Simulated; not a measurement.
The calculation used DFT PBE, scalar-relativistic, plane waves, PAW. All cells share a 420 eV cutoff and Γ-centred k meshes spaced about 0.3 Å⁻¹ or finer (0.25 for metals, 2π included). No spin polarisation.

Structures of LaAl3N2, relaxed with PBE:

A. Space group I4mm (No. 107), tetragonal, a = 3.971 Å, c = 12.169 Å. La has 1 N at 2.71 Å, 4 Al at 3.04 Å, 1 N at 3.17 Å, 8 Al at 3.62–3.65 Å and 4 La at 3.97 Å; Al on a site of symmetry 2mm is surrounded by 4 N at 1.99–2.02 Å and 6 Al at 2.72–2.81 Å; around Al on a site of symmetry 4mm lie 1 N at 2.22 Å, 4 Al at 2.72 Å and 4 La at 3.04 Å; N on its first site has 4 Al at 1.99 Å, 4 N at 2.82 Å and 1 La at 3.17 Å; 1 more site not described.

B. Space group R-3m (No. 166), trigonal, a = 4.913 Å, c = 13.284 Å. La is surrounded by 6 N at 2.87 Å, 8 Al at 3.02–3.17 Å and 6 Al at 3.60 Å; around Al on a site of symmetry -3m lie 2 N at 1.80 Å, 6 Al at 2.95 Å and 6 La at 3.60 Å; around Al on a site of symmetry 3m lie 1 N at 1.82 Å, 3 Al at 2.95 Å, 3 N at 3.01 Å, 4 La at 3.02–3.17 Å and 3 Al at 3.26 Å; N has 2 Al at 1.80–1.82 Å and 3 La at 2.87 Å.

With PBE the energies per atom relative to A are: B +49 meV.

Problem. What do the differences become with r2SCAN (500 eV) at these PBE geometries?

Solution. The order stays A < B.

| cell | group | coarse PBE screen (meV/atom, to 10) | PBE, fine mesh (meV/atom) | r2SCAN at the PBE cell (meV/atom) | r2SCAN pressure (GPa) | gap PBE (eV) | gap r2SCAN (eV) |
| --- | --- | --- | --- | --- | --- | --- | --- |
| A | I4mm | 0 | 0 | 0 | -2.1 | 0.00 | 0.00 |
| B | R-3m | 60 | 49 | 60 | -1.9 | 0.00 | 0.00 |

Energies count from A, gaps are read on the mesh, and pressure is positive in compression.

Cells relaxed within their symmetry can be saddle points.

Wall time of the runs, where recorded: r2SCAN single point (2 runs, 6 atoms), 58 to 90 s each on one thread; PBE cell relaxation (2 runs, 6 atoms), 2.7 to 5.2 min each on one thread; PBE phonon run, 6.5 min on 3 threads. They ran on Arm Neoverse V2. Launch command of the longest: `dft run input.yaml --threads 3 --pin off --max-ram 7680MiB --backend cpu --events-out ev --progress --plain --runs-dir out`. Each time covers all that its run computed. The hosts were shared with other jobs. The program was a development build.
